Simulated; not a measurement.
An ordered 8-atom cell of Ga2SbP on the zincblende lattice (Cm) at its r2SCAN geometry, run at 2 levels of theory. Spin-unpolarised throughout. Whether this structure exists isn't addressed.

The r2SCAN input:
```yaml
crystal:
  lattice:
    - [6.7632387706, -2.0471995611, -0.0045624647]
    - [6.7632387706, 2.0471995611, -0.0045624647]
    - [-1.2343724546, 0.0, 6.9924550698]
  atoms:
    - { symbol: P, position: [0.0017114974, 0.0017114974, 0.0108056557] }
    - { symbol: Sb, position: [0.4983561383, 0.4983561383, 0.494763271] }
    - { symbol: P, position: [0.7464081579, 0.7464081579, 0.2388811007] }
    - { symbol: Sb, position: [0.2529279552, 0.2529279552, 0.7570726552] }
    - { symbol: Ga, position: [0.4495640997, 0.4495640997, 0.8389168895] }
    - { symbol: Ga, position: [0.9255798024, 0.9255798024, 0.2897206669] }
    - { symbol: Ga, position: [0.1802663188, 0.1802663188, 0.0803575175] }
    - { symbol: Ga, position: [0.6951860303, 0.6951860303, 0.5394822434] }
kpoints:
  mp_grid: { grid: [6, 6, 4] }
  band_path:
    path:
      - [0.0, 0.0, 0.0]
      - [-0.273625527, 0.273625527, 0.0]
      - [0.273625527, 0.726374473, 0.0]
      - [0.5, 0.5, 0.0]
      - [0.5, 0.5, -0.5]
      - [0.2657716805, 0.7342283195, -0.5]
      - [-0.2657716805, 0.2657716805, -0.5]
      - [0.0, 0.0, -0.5]
      - [0.0, 0.5, -0.5]
    npoints: 1
hamiltonian:
  xc: r2scan
scf:
  occupations: { method: fixed }
  n_extra_bands: 6
output:
  forces: true
  stress: true
  eigenvalues: true
```

Main results, then, where recorded, the levels near the gap in eV from the Fermi energy (columns number the bands from 0), one row a point of the path (Γ, C, C₂, Y₂, M₂, D, D₂, A, L₂):
```
Crystal: 8 atoms, lattice volume = 193.608 Å³
Symmetry: 2 space group operations
Space group: Cm (ITA 8)
```
```
Basis set: ecut = 500 eV, 4921 PW (Γ)
k-points: 47 of 144 (time reversal used)
SCF 1 converged in 8 iterations: F = -29680.249852 eV  dr2 = 2.07e-8
Free energy (F): -29680.249852 eV
Fermi energy:    7.646833 eV
--- Forces (eV/Å), atoms counted from 1 ---
  atom   1  P       0.00021      0.00000    -0.00065
  atom   2  Sb      0.00018      0.00000    -0.00014
  atom   3  P     -0.00012      0.00000    -0.00053
  atom   4  Sb    -0.00024      0.00000    -0.00037
  atom   5  Ga      0.00005      0.00000      0.00034
  atom   6  Ga    -0.00030      0.00000      0.00063
  atom   7  Ga      0.00023      0.00000      0.00042
  atom   8  Ga    -0.00004      0.00000      0.00029
--- Stress (GPa, compression-positive) ---
       -0.005126       0.000000       0.000442
        0.000000      -0.006063       0.000000
        0.000442       0.000000      -0.005659
  P = ⅓ Tr σ = -0.0056 GPa (-0.056 kbar)
```
```tsv
band_41	band_42	band_43	band_44	band_45	band_46	band_47	band_48
-1.513	-0.992	-0.369	-0.363	0.000	0.726	0.807	2.021
-3.402	-3.259	-2.485	-2.278	-1.533	1.963	2.064	2.416
-3.402	-3.259	-2.485	-2.278	-1.533	1.963	2.064	2.416
-1.468	-1.070	-0.949	-0.746	-0.327	0.691	0.882	1.287
-2.331	-2.274	-2.183	-1.203	-0.292	1.363	1.560	2.235
-2.727	-2.676	-2.360	-1.952	-1.507	1.278	1.528	1.863
-2.727	-2.676	-2.360	-1.952	-1.507	1.278	1.528	1.863
-2.386	-1.809	-1.201	-1.162	-0.775	1.492	1.862	2.702
-2.857	-2.494	-2.248	-1.464	-1.322	0.982	1.208	1.318
```

r2SCAN gives an indirect gap of 0.69 eV, from Γ to Y₂; the least direct gap is 0.73 eV at Γ. The lowest empty level at Γ lies only 35 meV higher, so the place of the conduction bottom isn't settled.

PBE0. Against the first input these blocks differ (the band path and keys that only write files left aside):
```yaml
kpoints:
  mp_grid: { grid: [4, 4, 2] }
hamiltonian:
  xc: pbe0
```

```
Basis set: ecut = 420 eV, 3797 PW (Γ)
k-points: 14 of 32 (time reversal used)
SCF 1 stopped early in 5 iterations: F = -29614.175037 eV  dr2 = 8.03e-6
SCF 2 stopped early in 7 iterations: F = -29624.902933 eV  dr2 = 1.23e-5
hybrid outer 1: dexx = +5.904e-2 eV, tail = 2.00e-4 eV
SCF 3 converged in 7 iterations: F = -29624.902364 eV  dr2 = 6.20e-10
hybrid outer 2: dexx = +1.195e-5 eV, tail = 1.36e-7 eV, Δε = 3.91e-3 eV, ΔF = 6.83e-3 eV/Å
SCF 4 converged in 3 iterations: F = -29624.902365 eV  dr2 = 4.95e-10
hybrid outer 3: dexx = +6.826e-9 eV, tail = 1.18e-9 eV, Δε = 8.84e-5 eV, ΔF = 7.49e-5 eV/Å
Free energy (F): -29624.902365 eV
Fermi energy:    7.128139 eV
--- Forces (eV/Å), atoms counted from 1 ---
  atom   1  P       0.01241      0.00000      0.00679
  atom   2  Sb      0.00738      0.00000      0.03900
  atom   3  P       0.00856      0.00000    -0.00840
  atom   4  Sb      0.01235      0.00000      0.04524
  atom   5  Ga    -0.02426      0.00000    -0.05297
  atom   6  Ga      0.00192      0.00000      0.00203
  atom   7  Ga      0.00596      0.00000    -0.03840
  atom   8  Ga    -0.02430      0.00000      0.00671
--- Stress (GPa, compression-positive) ---
       -0.044644       0.000000       0.049028
        0.000000       0.510891       0.000000
        0.049028       0.000000      -0.210536
  P = ⅓ Tr σ = 0.0852 GPa (0.852 kbar)
```
```tsv
band_41	band_42	band_43	band_44	band_45	band_46	band_47	band_48
-1.584	-1.043	-0.369	-0.343	0.000	1.762	1.841	3.086
-3.610	-3.438	-2.607	-2.375	-1.567	2.999	3.106	3.502
-3.610	-3.438	-2.607	-2.375	-1.567	2.999	3.106	3.502
-1.519	-1.100	-0.973	-0.782	-0.334	1.714	1.928	2.278
-2.416	-2.412	-2.246	-1.271	-0.297	2.440	2.661	3.295
-2.854	-2.808	-2.446	-2.046	-1.544	2.286	2.541	2.920
-2.854	-2.808	-2.446	-2.046	-1.544	2.286	2.541	2.920
-2.527	-1.890	-1.223	-1.178	-0.807	2.597	2.963	3.787
-2.996	-2.636	-2.341	-1.514	-1.347	1.992	2.217	2.300
```

PBE0 gives an indirect gap of 1.71 eV, from Γ to Y₂; the least direct gap is 1.76 eV at Γ. The mean stress is close to zero (0.1 GPa). The stress of a hybrid is loosely converged here.

The hybrids run on coarser meshes, which limits their stresses and small splittings of levels.

Totals of different functionals can't be compared.

Spin-orbit coupling is left out, which matters wherever the heavy atoms make up the band edges.

Wall time of the runs with 8 atoms in the input: PBE band structure, 28 s; r2SCAN single point, 34 s; PBE relaxation, 77 s; r2SCAN relaxation, 2.7 min; PBE0 single point, 3.7 min. They ran on 4 threads of Arm Neoverse V1. Launch command: `dft run input.yaml --threads 4 --pin off --max-ram 6451MiB --backend cpu --events-out ev --progress --plain --runs-dir out`. The times give a sense of scale, and aren't a controlled comparison. The hosts were shared, so the times are rough. The program was a development build.
